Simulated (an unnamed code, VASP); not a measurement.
# Li2Se: VASP beside the unnamed code

```xyz
3
Lattice="-0.0798 2.9137 2.9137 2.9137 -0.0798 2.9137 2.9137 2.9137 -0.0798" Properties=species:S:1:pos:R:3 pbc="T T T"
Se    0.0000    0.0000    0.0000
Li    1.4525    1.4525    1.4525
Li    4.2951    4.2951    4.2951
```

Change from the starting cell: shear_111 strain -4.0%.

Alike in both runs: task single point; functional PBE; k mesh 8 × 8 × 8; occupations fermi-dirac, width 0.02 eV; no spin polarisation.

|  | VASP | unnamed code |
| --- | --- | --- |
| version | VASP 6.6.1 | unnamed code |
| potentials or method | VASP PAW PBE potentials, release 64 (Se, Li_sv) | plane waves, PAW |
| plane-wave cutoff (eV) | 520 | 420 |
| valence electrons in the cell | 12 | 22 |

|  | VASP | unnamed code | unnamed code less VASP |
| --- | --- | --- | --- |
| gap on the k mesh at the Fermi level (eV) | 2.80 | 2.81 | +0.008 |

The two sets of potentials don't hold the same shells in valence.

 A k mesh can miss the band edges.
